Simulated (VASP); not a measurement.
The system is CaBeBC.

```
Ca Be B C
1.0
     3.30873    0.00000    0.00000
    -1.65436    2.86544    0.00000
     0.00000    0.00000    5.13044
Ca Be B C
1 1 1 1
Direct
  0.33333 0.66667 0.52855
  0.00000 0.00000 0.97873
  0.66667 0.33333 0.14802
  0.66667 0.33333 0.86833
```

The cell was built by a generator and needn't be a form met in nature.

| Quantity | Value |
| --- | --- |
| Program | VASP 6.6.1 |
| Task | relaxation of cell and atoms |
| Functional | LDA |
| Potentials or basis | VASP PAW LDA potentials, release 64 (Ca_sv, Be, B, C) |
| Cutoff | 600 eV |
| k mesh | 7 × 7 × 4 |
| Occupations | fermi-dirac, width 0.05 eV |
| Spin | no spin polarisation |

At the start: pressure -5.7 GPa; volume 12.16 Å³/atom.

Problem. How do energy, volume and symmetry change on relaxing?

Solution. Over 12 steps the energy falls by 12.0 meV/atom and the volume is 11.50 Å³/atom (-5.4 %); space group P3m1 (No. 156, to 0.05 Å).

Step by step:
```tsv
step	energy change (eV)	largest force (eV/Å)	pressure (GPa)	volume (Å³)
1	0.0000	0.2803	-5.68	48.64
2	-0.0008	2.0205	3.43	45.67
3	-0.0308	0.7998	-1.38	47.10
4	-0.0349	0.6991	1.48	45.02
5	-0.0477	0.0500	0.03	45.99
6	-0.0477	0.0505	0.05	45.96
7	-0.0479	0.0417	0.08	45.96
8	-0.0481	0.0264	0.13	45.94
9	-0.0481	0.0540	-0.08	45.99
10	-0.0481	0.0322	-0.01	45.97
11	-0.0481	0.0057	-0.03	46.00
12	-0.0481	0.0040	-0.04	46.01
```

Final structure:
```
Ca Be B C
1.0
     3.24174    0.00000    0.00000
    -1.62087    2.80743    0.00000
     0.00000    0.00000    5.05497
Ca Be B C
1 1 1 1
Direct
  0.33333 0.66667 0.53033
  0.00000 0.00000 0.97628
  0.66667 0.33333 0.14931
  0.66667 0.33333 0.86771
```

Cost: the LDA cell relaxation behind this (4 atoms in its input) took 4.7 min on one MPI rank of Intel Xeon Platinum 8488C (Sapphire Rapids). Command: `mpirun -np 1 vasp_std > vasp.out`. The host was shared, so the time is rough.
